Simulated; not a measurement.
Level of theory: DFT PBE, scalar-relativistic, plane waves, PAW, and for the lanthanide a 4f-in-core norm-conserving potential. All cells share a 690 eV cutoff and Γ-centred k meshes spaced at most about 0.3 Å⁻¹ (about 0.25 or finer for metals, 2π included). No spin polarisation.

These are static total energies at zero pressure.

Two forms of Ba₃Tb were relaxed alike.

A.

```yaml
crystal:
  lattice:
    - [5.89414, 0.00000, 0.00000]
    - [0.00000, 5.89414, 0.00000]
    - [0.00000, 0.00000, 5.89414]
  atoms:
    - { symbol: Ba, position: [0.50000, 0.50000, 0.00000] }
    - { symbol: Ba, position: [0.50000, 0.00000, 0.50000] }
    - { symbol: Ba, position: [0.00000, 0.50000, 0.50000] }
    - { symbol: Tb, position: [0.00000, 0.00000, 0.00000] }
```

B.

```yaml
crystal:
  lattice:
    - [5.25356, 3.03314, 4.43316]
    - [-5.25356, 3.03314, 4.43316]
    - [0.00000, -6.06628, 4.43316]
  atoms:
    - { symbol: Ba, position: [0.49900, 0.00100, 0.25000] }
    - { symbol: Ba, position: [0.99900, 0.75000, 0.50100] }
    - { symbol: Ba, position: [0.00100, 0.25000, 0.49900] }
    - { symbol: Ba, position: [0.50100, 0.99900, 0.75000] }
    - { symbol: Ba, position: [0.75000, 0.50100, 0.99900] }
    - { symbol: Ba, position: [0.25000, 0.49900, 0.00100] }
    - { symbol: Tb, position: [0.50000, 0.50000, 0.50000] }
    - { symbol: Tb, position: [0.00000, 0.00000, 0.00000] }
```

Problem. Which would you expect to be lower, and how large is the difference?

Solution. A is lower, by 89 meV/atom. A has the Cu3Au (L1_2) type, space group Pm-3m (No. 221), 51.2 Å³/atom and no gap on its mesh; B has space group R-3c (No. 167), 53.0 Å³/atom and no gap. Counting all near atoms (those within 1.25 times the shortest distance at each site; a plus sign parts nearer from farther groups), A has Ba 12, Tb 12 and B has Ba 2+12, Tb 12. The denser one is the lower, and pressure would at first widen the difference. Even the lower one lies +0.24 eV/atom against the reference forms of the elements (uncorrected), so neither is stable at this level. In A, around Ba lie 4 Tb at 4.17 Å and 8 Ba at 4.17 Å; Tb is surrounded by 12 Ba at 4.17 Å. In B, around Ba lie 2 Ba at 3.76 Å, 4 Tb at 4.17–4.23 Å and 8 Ba at 4.53–4.69 Å; Tb is surrounded by 12 Ba at 4.17–4.23 Å. Both come from invented guesses. The lowest form computed isn't among them: it has the BiF3 (D0_3) type, space group Fm-3m (No. 225), 51.2 Å³/atom and lies 23 meV/atom below the best shown.

Cells relaxed within their symmetry can be saddle points. Some candidate types were left out of the draw beforehand, so a known form may be missing.

The lanthanide is trivalent by construction, without f bands, f moments or other valences.
